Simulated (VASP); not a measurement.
HWCl6:

```xyz
8
Lattice="6.3385 0.0000 0.0000 -3.1693 5.4893 0.0000 0.0000 0.0000 5.9230" Properties=species:S:1:pos:R:3 pbc="T T T"
H     0.0000    0.0000    2.9615
W     0.0000    3.6595    0.0000
Cl   -1.8852    3.7537    1.3603
Cl   -0.8611    1.9798    4.5626
Cl   -1.0242    5.2451    4.5626
Cl    0.8611    1.9798    1.3603
Cl    1.0242    5.2451    1.3603
Cl    1.8852    3.7537    4.5626
```

The cell was built by a generator and needn't be a form met in nature.

- Program: VASP 6.6.1
- Task: relaxation of cell and atoms
- Functional: PBE
- Potentials or basis: VASP PAW PBE potentials, release 64 (H, W_sv, Cl)
- Cutoff: 520 eV
- k mesh: 3 × 3 × 3
- Occupations: gaussian, width 0.15 eV
- Spin: no spin polarisation

At the start: pressure -0.9 GPa; volume 25.76 Å³/atom.

**Question.** How do energy, volume and symmetry change on relaxing?

**Answer.** Over 13 steps the energy falls by 12.3 meV/atom and the volume is 24.12 Å³/atom (-6.4 %); space group P312 (No. 149, to 0.05 Å).

The path:
```tsv
step	energy change (eV)	largest force (eV/Å)	pressure (GPa)	volume (Å³)
1	0.0000	0.2079	-0.89	206.08
2	-0.0133	0.3089	0.57	201.83
3	-0.0156	0.2287	0.24	202.93
4	-0.0299	0.2267	0.18	201.84
5	-0.0521	0.2332	0.18	198.55
6	-0.0678	0.1236	-0.58	198.51
7	-0.0695	0.1410	-0.77	198.50
8	-0.0834	0.0837	-0.49	196.60
9	-0.0952	0.1561	0.29	191.69
10	-0.0957	0.1222	0.27	192.62
11	-0.0955	0.1067	0.12	193.09
12	-0.0956	0.1138	0.05	192.82
13	-0.0980	0.0336	-0.21	192.98
```

Final structure:
```
CELL_PARAMETERS angstrom
6.23050 0.00000 0.00000
-3.11525 5.39577 0.00000
0.00000 0.00000 5.74028
ATOMIC_POSITIONS crystal
H 0.00000 0.00000 0.50000
W 0.33333 0.66667 0.00000
Cl 0.02997 0.66670 0.23356
Cl 0.02997 0.36327 0.76644
Cl 0.33330 0.97003 0.76644
Cl 0.33330 0.36327 0.23356
Cl 0.63673 0.97003 0.23356
Cl 0.63673 0.66670 0.76644
```

Caveat: the k mesh is coarse (spacing up to 0.38 Å⁻¹), so the values aren't converged; an odd number of electrons without spin polarisation forces a metal; a magnetic or distorted state may lie lower.

Time and hardware: the PBE cell relaxation behind this (8 atoms in its input) took 3.5 min of wall time on one MPI rank of AMD EPYC 7R13 (Zen 3). Command: `mpirun -np 1 vasp_std > vasp.out`. The host was shared with other jobs, which can slow a run.
